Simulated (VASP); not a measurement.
A run of VASP 6.6.1 is set up as follows.

INCAR

```
PREC = Accurate
ENCUT = 520
EDIFF = 1E-6
ISMEAR = 0
SIGMA = 0.05
LREAL = F
LASPH = T
NELM = 100
ALGO = Normal
ISIF = 2
LWAVE = F
LCHARG = T
ISPIN = 2
MAGMOM = 0 1.19 0 0
LORBIT = 11
LMAXMIX = 4
GGA = PE
LELF = T
LVHAR = T
NBANDS = 28
```

Contents of KPOINTS:

```
regular mesh
0
Gamma
  6 6 6
```

POSCAR

```
NaVSe2
1.0
    1.9259093800      1.1119243000      6.9917859700
   -1.9259093800      1.1119243000      6.9917859700
    0.0000000000     -2.2238486000      6.9917859700
Na V Se
1 1 2
Direct
    0.5000000000      0.5000000000      0.5000000000
    0.0000000000      0.0000000000      0.0000000000
    0.2667000000      0.2667000000      0.2667000000
    0.7333000000      0.7333000000      0.7333000000
```

Potentials or basis: VASP PAW PBE potentials, release 64 (Na_pv, V_sv, Se).

Run with:

```bash
$ cat potpaw_PBE.64/Na_pv/POTCAR potpaw_PBE.64/V_sv/POTCAR potpaw_PBE.64/Se/POTCAR > POTCAR
$ mpirun -np 1 vasp_std > vasp.out
```

Estimate the largest force.

0.045 eV/Å.

What does it give for the band gap on the k mesh?

None (metal or under the smearing width).

Predict the pressure.

-2.5 GPa.

Forces on the atoms (eV/Å):
```
Na   0.000  0.000  0.000
V    0.000  0.000  0.000
Se   0.000  0.000  0.045
Se   0.000  0.000 -0.045
```

With open d or f shells a metallic result of PBE can be an artefact of self-interaction; +U or a hybrid may open a gap.

The PBE single point behind this (4 atoms in its input) took 6.6 min (wall time) on one MPI rank of Intel Xeon Platinum 8488C (Sapphire Rapids). The host was shared with other jobs.
